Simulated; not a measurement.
## Trial structures of AlRu: starts and ends

All numbers below come from DFT PBE, scalar-relativistic, plane waves, PAW. Settings: cutoff 420 eV, Γ-centred meshes spaced at most about 0.3 Å⁻¹, and about 0.25 Å⁻¹ or finer for metals (2π included), Gaussian smearing. Collinear spin in cells that started with moments and kept them past the coarse steps, no spin elsewhere.

Each guess was relaxed in cell and atoms at zero pressure, within the symmetry of its start. Temperature and zero-point effects are left out. Coordination counts all near atoms (those within 1.25 times the shortest distance at each site; a plus sign parts nearer from farther groups).

| guess | made from | start group | V start (Å³/atom) | end group | V end (Å³/atom) | coordination at the end | gap on mesh (eV) | E over the lowest end (meV/atom) |
| --- | --- | --- | --- | --- | --- | --- | --- | --- |
| 1 | TePb type | Fm-3m | 15.5 | Fm-3m (rock salt) | 15.5 | Al 6, Ru 6 | 0 | 791 |
| 2 | SnPt type | P6_3/mmc | 13.4 | ? | ? | ? | ? | ? |
| 3 | GdIn type | Pm-3m | 15.4 | Pm-3m (caesium chloride) | 13.6 | Al 8+6, Ru 8+6 | 0 | 0 |
| 4 | random cell | P4/mmm | 16.3 | P4/mmm | 16.5 | Al 4+2, Ru 4+2 | 0 | 1130 |

Guess 2 as it starts:

```cif
data_structure
_symmetry_space_group_name_H-M 'P6_3/mmc'
_symmetry_Int_Tables_number 194
_cell_length_a 3.6013
_cell_length_b 3.6013
_cell_length_c 4.7585
_cell_angle_alpha 90.000
_cell_angle_beta 90.000
_cell_angle_gamma 120.000
_cell_volume 53.45
loop_
_atom_site_label
_atom_site_type_symbol
_atom_site_symmetry_multiplicity
_atom_site_Wyckoff_symbol
_atom_site_fract_x
_atom_site_fract_y
_atom_site_fract_z
_atom_site_occupancy
Al1 Al 2 a 0.00000 0.00000 0.50000 1
Ru1 Ru 2 c 0.66667 0.33333 0.75000 1
```

Question: Predict the end of this guess and its energy over the lowest end.

Answer: It ends in Al and Ru ordered on dhcp sites, space group P6_3/mmc (No. 194), with a = 2.877 Å, c = 7.910 Å, 14.2 Å³/atom and no gap. It lies 272 meV/atom over the lowest end, above guess 3 and below guess 1. Counting all near atoms, this end has Al 6+6, Ru 6+6 and the lowest (guess 3) has Al 8+6, Ru 8+6.

```xyz
4
Lattice="2.8770 0.0000 0.0000 -1.4385 2.4915 0.0000 0.0000 0.0000 7.9095" Properties=species:S:1:pos:R:3 pbc="T T T"
Al    0.0000    0.0000    3.9548
Al    0.0000    0.0000    0.0000
Ru    1.4385    0.8305    5.9321
Ru    0.0000    1.6610    1.9774
```

The zero of energy is the elements' standard structures at the same level; no fitted shifts are applied.

Question: Is the lowest end bound against the elements?

Answer: Yes: its formation energy is −0.64 eV/atom. Whether it is stable depends on the other phases of the system, which aren't compared here.

Cells relaxed within their symmetry can be saddle points. The part of the Crystallography Open Database at hand lists AlRu in space group No. 221; sharing a group (Pm-3m) doesn't make a cell the listed structure. Some types were kept out of the candidates beforehand, so the set may lack a known form.

The energy order favours dense packing with many Al–Ru contacts: energy rises with final volume across all four ends. Coordination number alone doesn't settle the order, since rock salt and the tetragonal cell both have six near neighbours yet differ clearly in energy. The caesium chloride end, the structure AlRu is known to adopt, surrounds each atom with eight unlike neighbours. This probably favours hybridisation between Ru d and Al sp states, while the compact cell also suits metallic bonding.

The NiAs-type guess reaches its dhcp-like end through a change of axial ratio alone, with the atoms staying on the same sites. Each atom there has six unlike neighbours between layers and six like ones, slightly farther off, within its own layer. That end is still bound against the elements, whereas rock salt and the tetragonal cell lie above them, so open packing costs more than compound formation gains. A zero gap doesn't show whether a pseudogap at the Fermi level helps to stabilise the lowest end; that would take a density of states.

Time and hardware: 4 of the runs behind this (PBE cell relaxation; inputs of 2 to 4 atoms) took 23 s to 4.2 min of wall time each, on one thread of Intel Xeon at 2.5 GHz (Skylake/Cascade Lake). Launch command: `dft run input.yaml --threads 1 --pin off --max-ram 2560MiB --backend cpu --events-out ev --progress --plain --runs-dir out`. The hosts were shared, and the program was a development build.
